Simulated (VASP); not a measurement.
# Settings for H₂O: dipole of a molecule

H₂O, molecule in box, 3 atoms in the cell. HSE06; PAW potentials O, H (PBE set). VASP 6.6.1.

Wanted: dipole moment within 0.02 D; HOMO under the vacuum level within 0.05 eV; forces within 0.02 eV/Å.

Starting geometry: molecule relaxed first with PBE.

POSCAR of the starting run:
```
H2O
1.0
   11.3100000000      0.0000000000      0.0000000000
    0.0000000000     11.3100000000      0.0000000000
    0.0000000000      0.0000000000     11.3100000000
O H
1 2
Direct
    0.4654837357      0.5270674074      0.4809914533
    0.5345162643      0.5578393350      0.5218528582
    0.4783055056      0.4421606650      0.4781471418
```

The series start from vacuum between images (Å): 10; correction: IDIPOL 4 with LDIPOL; Cutoff ENCUT (eV): 525; SCF threshold EDIFF (eV): 1e-6; program: vasp_gam; NCORE: 1. Each series keeps the choices made before it, and each single choice may use up half of a tolerance.

## Vacuum between images (Å)

| Vacuum between images (Å) | Dipole moment (D) | HOMO under the vacuum level (eV) | Forces, largest deviation (eV/Å) | SCF iterations | Time (s) |
|---|---|---|---|---|---|
| 6 | 1.886 | 8.663 | 0.010 | 19 | 18 |
| 8 | 1.887 | 8.654 | 0.004 | 19 | 28 |
| 10 | 1.888 | 8.651 | 0.004 | 19 | 55 |
| 15 (reference) | 1.888 | 8.650 | 0.000 | 19 | 145 |

Chosen: 8, the loosest value from which every tighter one stays within half of the tolerance.

## Correction

| Correction | Dipole moment (D) | HOMO under the vacuum level (eV) | Forces, largest deviation (eV/Å) | SCF iterations | Time (s) |
|---|---|---|---|---|---|
| IDIPOL 4 with LDIPOL | 1.887 | 8.654 | 0.000 | 19 | 28 |
| IDIPOL 4 alone | 1.902 | 8.664 | 0.008 | 19 | 24 |
| IDIPOL 4, no DIPOL | no result | no result | no result | 67 | 336 |

Chosen: IDIPOL 4 with LDIPOL; no other choice that stays within half of the tolerance saves 30 % of the time.

## Cutoff ENCUT (eV)

| Cutoff ENCUT (eV) | Dipole moment (D) | HOMO under the vacuum level (eV) | Forces, largest deviation (eV/Å) | SCF iterations | Time (s) |
|---|---|---|---|---|---|
| 400 | 1.891 | 8.660 | 0.048 | 19 | 22 |
| 460 | 1.889 | 8.654 | 0.016 | 19 | 29 |
| 525 | 1.887 | 8.654 | 0.011 | 19 | 28 |
| 725 (reference) | 1.888 | 8.658 | 0.000 | 19 | 40 |

Chosen: 725; the next looser run is off by more than half of the tolerance, so convergence isn't shown beyond this value.

## SCF threshold EDIFF (eV)

| SCF threshold EDIFF (eV) | Dipole moment (D) | HOMO under the vacuum level (eV) | Forces, largest deviation (eV/Å) | SCF iterations | Time (s) |
|---|---|---|---|---|---|
| 0.0001 | 1.887 | 8.660 | 0.007 | 15 | 33 |
| 1e-5 | 1.888 | 8.658 | 0.001 | 17 | 35 |
| 1e-6 | 1.888 | 8.658 | 0.001 | 19 | 40 |
| 1e-7 (reference) | 1.888 | 8.658 | 0.000 | 21 | 46 |

Chosen: 0.0001.

## Program

| Program | Dipole moment (D) | HOMO under the vacuum level (eV) | Forces, largest deviation (eV/Å) | SCF iterations | Time (s) |
|---|---|---|---|---|---|
| vasp_gam | 1.887 | 8.660 | 0.000 | 15 | 33 |
| vasp_std | 1.887 | 8.660 | 0.003 | 15 | 39 |

Chosen: vasp_gam.

## NCORE

| NCORE | Dipole moment (D) | HOMO under the vacuum level (eV) | Forces, largest deviation (eV/Å) | SCF iterations | Time (s) |
|---|---|---|---|---|---|
| 1 | 1.887 | 8.660 | 0.000 | 15 | 33 |
| 2 | 1.887 | 8.660 | 0.002 | 15 | 35 |
| 4 | 1.887 | 8.660 | 0.002 | 15 | 46 |

Chosen: 1.

## All choices together

| Input | Dipole moment (D) | HOMO under the vacuum level (eV) | Forces, largest deviation (eV/Å) | Time (s) |
|---|---|---|---|---|
| program defaults, 6 A between images, energy correction only (naive) | 1.921 | 8.684 | 0.072 | 4.2 |
| chosen settings | 1.887 | 8.660 | 0.010 | 33 |
| reference settings throughout | 1.889 | 8.653 | 0.000 | 256 |

The chosen settings stay within the tolerance of the reference run, but the reference itself isn't shown to be converged in: Cutoff ENCUT (eV).

Values of the reference run: Forces: 0.5445, -0.3596, 0.2532, -0.4424, -0.1689, -0.2591, -0.1021, 0.5285, 0.005909 eV/Å.

## The input

INCAR:
```
PREC = Accurate
ENCUT = 725
EDIFF = 1E-4
ISMEAR = 0
SIGMA = 0.01
LREAL = False
LASPH = True
ALGO = All
NELM = 120
LWAVE = False
LCHARG = False
GGA = PE
LHFCALC = True
HFSCREEN = 0.2
ISYM = 0
PRECFOCK = Fast
ISEARCH = 1
IDIPOL = 4
DIPOL = 0.5 0.5 0.5
LDIPOL = True
LVHAR = True
```

KPOINTS:
```
Automatic mesh
0
Gamma
  1 1 1
  0 0 0
```

POSCAR:
```
H2O
1.0
    9.3100000000      0.0000000000      0.0000000000
    0.0000000000      9.3100000000      0.0000000000
    0.0000000000      0.0000000000      9.3100000000
O H
1 2
Direct
    0.4580688562      0.5328821029      0.4769079846
    0.5419311438      0.5702645412      0.5265473498
    0.4736450342      0.4297354588      0.4734526502
```

Commands:
```
cat potpaw_PBE.64/O/POTCAR potpaw_PBE.64/H/POTCAR > POTCAR
mpirun -np 4 vasp_gam > vasp.out
```

The chosen input took VASP 6.6.1 33 s on 4 cores (Intel Xeon 6975P-C (Granite Rapids)), a shared host.
